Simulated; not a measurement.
## K started on a Sn site in chalcopyrite ZnSnP2, 64 atoms, charge 0

All numbers come from an electronic-structure code (PAW, plane waves, no spin–orbit coupling) at the single k point (¼, ¼, ¼) without its symmetry partners. The atoms were relaxed with PBEsol in a fixed cell; other functionals are single points on those atoms unless said otherwise. The valence top and gap of the host come from its small cell on a dense mesh, with the band extrema sought between the mesh points, lined up by the mean potential, PBEsol gap 0.80 eV, r²SCAN gap 1.29 eV.

Cell: a = 11.244 Å, b = 11.244 Å, c = 11.281 Å, α = 90.00°, β = 90.00°, γ = 90.00°.

Nearest atoms after relaxation, from the placed atom (for vacancies from the middle of the vacant sites): P at 2.90 Å, P at 2.92 Å, P at 3.00 Å, P at 3.02 Å, Zn at 3.25 Å, Sn at 3.53 Å, P at 3.54 Å, Sn at 3.58 Å.

Chemical potentials μ are those of reference phases of the elements at zero temperature by the same functional (the usual solids, diamond for C, grey Sn, and the molecules H2, N2, O2, F2, Cl2, Br2 and S8).

| functional | E(defect) − E(host) − Σ nμ + q·E_VBM (eV) | monopole (eV) | alignment (eV) | formation energy at E_F = VBM (eV) | moment (μB) | wall time, shared host |
| --- | --- | --- | --- | --- | --- | --- |
| PBEsol | 2.96 | 0.00 | 0.00 | 2.96 | 1.0 | 29 s on NVIDIA GB200 (relaxation) |
| r²SCAN | 3.33 | 0.00 | 0.00 | 3.33 | 1.0 | 7.7 s on NVIDIA GB200 |

r²SCAN one-electron levels near the gap (the ten most localised at most), from the host's valence top:

| level (eV) | spin | filling | atoms sharing it | element of the atom with most weight |
| --- | --- | --- | --- | --- |
| -0.29 | down | 1.00 | 34.0 | spread |
| -0.27 | down | 1.00 | 35.8 | spread |
| -0.25 | up | 1.00 | 24.2 | spread |
| -0.14 | down | 1.00 | 12.8 | P |
| -0.09 | up | 1.00 | 24.2 | spread |
| 0.28 | down | 0.00 | 8.9 | P |
| 0.69 | up | 0.00 | 13.6 | Sn |
| 0.73 | down | 0.00 | 13.8 | Sn |
| 1.56 | down | 0.00 | 40.9 | spread |
| 1.56 | up | 0.00 | 41.0 | spread |

The charge may sit partly in a band of the host, at the cell's one k point and not at the band edge; then the formation energy is too high and the charge correction doesn't apply as it stands.

All elements are taken at their own reference at once; growth conditions shift these energies, within the limits that competing phases set.

One k point and a cell of this size can leave errors of several tenths of an eV in such numbers.
